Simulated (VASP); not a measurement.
Wanted: the native input for a VASP 6.6.1 run.

| Item | Value |
| --- | --- |
| Task | relaxation of cell and atoms |
| Functional | PBE |
| Potentials or basis | VASP PAW PBE potentials, release 64 (Si, Se) |
| Cutoff | 600 eV |
| k mesh | 7 × 7 × 7 |
| Occupations | gaussian, width 0.05 eV |
| Spin | no spin polarisation |
| Further INCAR settings | ALGO = Normal; EDIFF = 1e-06; IBRION = 2; EDIFFG = -0.01; NSW = 40; ISIF = 3 |

The structure of SiSe2 lies in POSCAR:

```
SiSe2
1.0
    0.0000000000      3.2965007400      3.2965007400
    3.2965007400      0.0000000000      3.2965007400
    3.2965007400      3.2965007400      0.0000000000
Si Se
1 2
Direct
    0.0000000000      0.0000000000      0.0000000000
    0.7500000000      0.7500000000      0.7500000000
    0.2500000000      0.2500000000      0.2500000000
```

The cell was built by a generator and needn't be a form met in nature.

The input as run:

INCAR

```
PREC = Accurate
ENCUT = 600
EDIFF = 1E-6
ISMEAR = 0
SIGMA = 0.05
LREAL = False
LASPH = True
NELM = 60
ALGO = Normal
ISIF = 3
LWAVE = False
LCHARG = False
GGA = PE
IBRION = 2
NSW = 40
EDIFFG = -0.01
```

KPOINTS

```
Automatic mesh
0
Gamma
  7 7 7
```

Potentials or basis: VASP PAW PBE potentials, release 64 (Si, Se).

Run with:

```console
$ cat potpaw_PBE.64/Si/POTCAR potpaw_PBE.64/Se/POTCAR > POTCAR
$ mpirun -np 1 vasp_std > vasp.out
```

Results of the run:

```yaml
Relaxed_volume: 21.63 Å³/atom
Relaxed_cell: a = 4.511 Å, b = 4.511 Å, c = 4.511 Å, α = 60.00°, β = 60.00°, γ = 60.00°
Space_group_after_relaxing_to_0.05_Å: Fm-3m (No. 225)
Energy_gained_by_relaxing: 34.6 meV/atom
Ionic_steps: 2
Pressure_after_relaxing: 0.0 GPa
Band_gap_on_the_k_mesh: none (metal or under the smearing width)
```

It took 27 s on 1 thread of Intel(R) Xeon(R) Platinum 8559C (Emerald Rapids) (shared host), peak memory 0.24 GiB.
